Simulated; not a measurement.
This is a single-point calculation with a PAW code on SnO as a honeycomb monolayer; the level of theory is r2SCAN. The geometry is the r2SCAN minimum.

```yaml
crystal:
  lattice:
    - [3.3022416648, 0.0, 0.0]
    - [-1.6511208324, 2.8598251712, 0.0]
    - [0.0, 0.0, 25.8030314283]
  atoms:
    - { symbol: Sn, position: [0.3333333333, 0.6666666667, 0.2984929961] }
    - { symbol: O, position: [0.6666666667, 0.3333333333, 0.3370912393] }
  periodic: [true, true, false]
kpoints:
  mp_grid: { grid: [12, 12, 1] }
  band_path:
    path:
      - [0.0, 0.0, 0.0]
      - [0.5, 0.0, 0.0]
      - [0.3333333333, 0.3333333333, 0.0]
      - [0.0, 0.5, 0.0]
    npoints: 1
hamiltonian:
  xc: r2scan
scf:
  occupations: { method: fixed }
  n_extra_bands: 4
output:
  forces: true
  stress: true
  eigenvalues: true
```

Some lines of the output have been replaced by numbered gaps.
```
scf.n_extra_bands = 4 over 10 filled bands (N_el = 20.0): the run solves 14 bands
Pseudopotential: Sn, paw, valence charge 14, recommended cutoff 500 eV (meta_gga)
Pseudopotential: O, paw, valence charge 6, recommended cutoff 500 eV (meta_gga)
Functional definition: r2SCAN
Crystal: 2 atoms, lattice volume = 243.680 Å³
[1]
Symmetry: 6 space group operations
Space group: P3m1 (ITA 156)
k-points: 19 of 144 (time reversal used)
NSCF: frozen V_eff on 4 k-points
Free energy (F): -6606.512479 eV
[2]
--- Forces (eV/Å), atoms counted from 1 ---
  atom   1  Sn      0.00000      0.00000      0.00319
  atom   2  O       0.00000      0.00000    -0.00314
--- 2D stress c σ (N/m, compression-positive) ---
        0.008126       0.000000       0.000000
        0.000000       0.008126       0.000000
        0.000000       0.000000       0.000000
  P = ½ c Tr σ = 0.0081 N/m
--- Band table (eV; the first three rows and the last of 19) ---
[3]
```

The rows of the band table are 0: (0, 0, 0) = Γ, 1: (0, 0.083, 0), 2: (0, 1/6, 0), 18: (1/3, 1/3, 0) = K.

Q: What stood in the gaps? They hold the Fermi energy and the band table, cutoff and plane waves at Γ.

A:
```
[1]
Basis set: ecut = 500 eV, 6095 PW (Γ)
[2]
Fermi energy:    -6.043899 eV
[3]
  k-point 0: bands = […, -27.4207, -25.6268, -13.0111, -8.8788, -8.8788, -7.6052, -3.9544, -0.5704 (-0.6530°), 0.2533, 0.6977]
  k-point 1: bands = […, -27.4226, -25.5413, -12.9671, -9.1608, -8.9374, -7.4892, -3.6635, -0.4406 (-0.5246°), 0.3766, 0.8198]
  k-point 2: bands = […, -27.4275, -25.3135, -12.8767, -9.7040, -9.0956, -7.2765, -2.9469, -0.0720 (-0.1453°), 0.5691, 0.8599]
  k-point 18: bands = […, -27.3866, -24.1918, -12.9683, -11.3183, -9.3692, -6.0439, -3.2432, -1.5282, 1.0153, 3.8770]
```
The trailing digits, and the zero of the energies, depend on the potentials and thresholds.

The r2SCAN gap is indirect, 1.88 eV (K to M), below the direct gap of 2.37 eV at M. The gap is the least over the mesh and the extra points. The mean stress is close to zero (0.01 N/m).

Command: `dft run input.yaml --threads 2 --pin off --max-ram 29491MiB --backend cpu --events-out ev --progress --plain --runs-dir out`. It took 9.4 s on 2 threads of AMD EPYC 7R13 Processor (Zen 3) (shared host), load about 0.9 per core; peak host memory 0.9 GiB.

Note: simulated data, non-magnetic, for a generated structure that need not be the stable one.

No spin-orbit coupling is included; it can move band edges with weight on the heavy atoms by tenths of an eV.
